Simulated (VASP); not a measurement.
# Rb₁₂H: harmonic vibrations of an adsorbate, by atoms left free

Rb₁₂H, slab, 13 atoms in the cell. PBE, harmonic vibrations; PAW potentials Rb_sv, H (PBE set).

| Atoms left free | Zero-point energy (eV) | Vibrational entropy at 298 K (meV/K) | Displaced cells | Ionic steps, all stages | Electronic steps, all stages |
|---|---|---|---|---|---|
| the adsorbate | 0.095 | 0.093 | 6 | 26 | 354 |
| the adsorbate and the three nearest surface atoms | 0.112 | 2.452 | 24 | 44 | 547 |
| the adsorbate and four metal atoms around it | 0.118 | 3.190 | 30 | 50 | 583 |

Limits: the slab is thin and the surface cell small, so the value carries both errors; the zero-point energy and the entropy count all atoms left free, so they grow with their number.

## Input of the first row

INCAR.step1:
```
PREC = Accurate
ENCUT = 250
EDIFF = 1E-7
ISMEAR = 1
SIGMA = 0.1
LREAL = False
LASPH = True
NELM = 100
ALGO = Normal
LWAVE = False
LCHARG = False
KPAR = 2
IBRION = 2
NSW = 100
ISIF = 2
EDIFFG = -0.01
POTIM = 0.5
```

INCAR.step2, as INCAR.step1 but for:
```
- IBRION = 2
- NSW = 100
- ISIF = 2
- EDIFFG = -0.01
- POTIM = 0.5
+ IBRION = 5
+ NFREE = 2
+ POTIM = 0.015
+ NSW = 1
```

KPOINTS:
```
k-points
0
Gamma
  2 2 1
```

POSCAR.step1:
```
Rb12H
1.0
   10.2951485316      0.0000000000      0.0000000000
    5.1475742658      8.9158601641      0.0000000000
    0.0000000000      0.0000000000     23.5759535762
Rb H
12 1
Selective dynamics
Direct
    0.1666666667      0.1666666667      0.2544965989  F F F
    0.6666666667      0.1666666667      0.2544965989  F F F
    0.1666666667      0.6666666667      0.2544965989  F F F
    0.6666666667      0.6666666667      0.2544965989  F F F
   -0.1666666667      0.3333333333      0.4327704818  T T T
    0.3333333333      0.3333333333      0.4327704818  T T T
   -0.1666666667      0.8333333333      0.4327704818  T T T
    0.3333333333      0.8333333333      0.4327704818  T T T
    0.0000000000      0.0000000000      0.6110443647  T T T
    0.5000000000      0.0000000000      0.6110443647  T T T
    0.0000000000      0.5000000000      0.6110443647  T T T
    0.5000000000      0.5000000000      0.6110443647  T T T
    0.1666666667      0.1666666667      0.6322524146  T T T
```

POSCAR.step2:
```
Rb12H
1.0
   10.2951485316      0.0000000000      0.0000000000
    5.1475742658      8.9158601641      0.0000000000
    0.0000000000      0.0000000000     23.5759535762
Rb H
12 1
Selective dynamics
Direct
    0.1666666667      0.1666666667      0.2544965989  F F F
    0.6666666667      0.1666666667      0.2544965989  F F F
    0.1666666667      0.6666666667      0.2544965989  F F F
    0.6666666667      0.6666666667      0.2544965989  F F F
    0.8385952353      0.3307023823      0.4230374476  F F F
    0.3307023823      0.3307023823      0.4230374476  F F F
    0.8333333333      0.8333333333      0.4358677556  F F F
    0.3307023823      0.8385952353      0.4230374476  F F F
    0.0183405959      0.0183405959      0.6045713072  F F F
    0.4633188082      0.0183405959      0.6045713072  F F F
    0.0183405959      0.4633188082      0.6045713072  F F F
    0.5000000000      0.5000000000      0.5880639986  F F F
    0.1666666667      0.1666666667      0.6318977696  T T T
```

Commands (each step's output is kept before the next begins):
```
cat potpaw_PBE.64/Rb_sv/POTCAR potpaw_PBE.64/H/POTCAR > POTCAR
cp INCAR.step1 INCAR
cp POSCAR.step1 POSCAR
mpirun -np 8 vasp_std > vasp.out
# POSCAR: the relaxed cell, only the named atoms free
cp INCAR.step2 INCAR
cp POSCAR.step2 POSCAR
mpirun -np 8 vasp_std > vasp.out
```

VASP 6.6.1 took 1649 s on 8 cores (Intel Xeon Platinum 8375C @ 2.90GHz (Ice Lake)), a shared host.
